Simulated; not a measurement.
SrHI, a known structure type with other elements, at an estimated volume

```
Sr H I
1.0
     4.13210    0.00000    0.00000
     0.00000    4.13210    0.00000
     0.00000    0.00000    9.07520
Sr H I
2 2 2
Direct
  0.00000 0.50000 0.16000
  0.50000 0.00000 0.84000
  0.00000 0.00000 0.00000
  0.50000 0.50000 0.00000
  0.00000 0.50000 0.67500
  0.50000 0.00000 0.32500
```

The numbers come from plane-wave PAW DFT: PBE, no spin polarisation, 420 eV, 6×6×3 Γ-centred k points, gaussian occupations (width 0.0476 eV). Nothing was relaxed.

- Stress: The pressure is 2.4 GPa (compression positive), so with the atoms held at these fractions the cell would first expand. The principal stresses 0.9, 3.2, 3.2 GPa differ, so its shape would change too.
- Formation energy: -1.15 eV an atom against the elements' usual phases (free molecules for gases, crystals otherwise, with no correction for O₂ or N₂), so it is bound against them; other compounds may still compete. Relaxing would lower it.
- Electronic structure: The gap is 3.38 eV, direct at the points sampled.
- Forces: The largest is on Sr1 (and as large on other atoms): 0.63 eV/Å, components (0.00, 0.00, -0.63). It makes 55° with the line to a nearest neighbour, H3 at 2.53 Å.

Origin: a known structure type with other elements, at an estimated volume, so it need not be a known compound. Caveats: no spin-orbit coupling, which can shift this gap by tenths of an eV; the mesh misses a band edge that the path finds.

The run behind this (6 atoms in its input) took 32 s on one thread (processor not recorded). The program was a development build.
